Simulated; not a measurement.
## SrTi₂O₆, a cell with a point defect

```
Sr Ti O
1.0
     3.72822    0.00898   -3.74901
    -0.01282    3.83957   -0.02180
     3.80382   -0.03462    3.82461
Sr Ti O
1 2 6
Direct
  0.00234 0.51249 0.49851
  0.99816 0.00468 0.99791
  0.49973 0.00838 0.50367
  0.25239 0.99704 0.24567
  0.75441 0.00522 0.75464
  0.00612 0.49750 0.99938
  0.50075 0.50359 0.49707
  0.24940 0.00193 0.75212
  0.75492 0.99406 0.24466
```

Single point with r2SCAN, no spin polarisation. Cutoff 500 eV, PAW datasets, 4×5×4 (shifted by 0.5, 0.5, 0.5 steps) k mesh, gaussian filling (width 0.0683 eV).

**Question.** What does the stress say?

**Answer.** The pressure is 11.8 GPa (compression positive), so with the atoms held at these fractions the cell would first expand; the forces are large, so a full relaxation may end otherwise. The principal stresses 9.4, 11.3, 14.8 GPa differ, so its shape would change too.

**Question.** What is the formation energy?

**Answer.** -2.66 eV an atom against the elements' usual phases (free molecules for gases, crystals otherwise, with no correction for O₂ or N₂), so it is bound against them; other compounds may still compete. Relaxing would lower it.

**Question.** What do density and ELF say about some of the short contacts?

**Answer.** Ti–O at 1.83 Å: least valence density 0.95 e/Å³ and ELF 0.22 there. Sr–O at 2.64 Å: least valence density 0.18 e/Å³ and ELF 0.06 there. These are pseudo-fields; inside the PAW spheres they differ from the all-electron ones.

**Question.** Is there a gap?

**Answer.** It is a metal, with about 6.6 states/eV a cell as the mean within 0.25 eV of the Fermi level, mostly O p (97 %).

**Question.** Which element gives electrons and which takes them?

**Answer.** Bader charges in e: Sr +1.61, Ti +2.36, O -1.07 to -1.03. In the mean Ti gives up most and O takes most.

Origin: a cell with a point defect, so it need not be a known compound. Caveats: many states at the Fermi level without spin polarisation, so a magnetic state may lie lower; correlation that this level lacks may open a gap in such a compound; the k mesh is coarse if the cell is a metal; atoms or cell far from equilibrium.

It took 4.3 min on 1 thread of Arm Neoverse N1, on a shared host, peak memory 0.64 GiB, starting from a saved density. The time holds forces, stress, Bader, DOS, ELF.
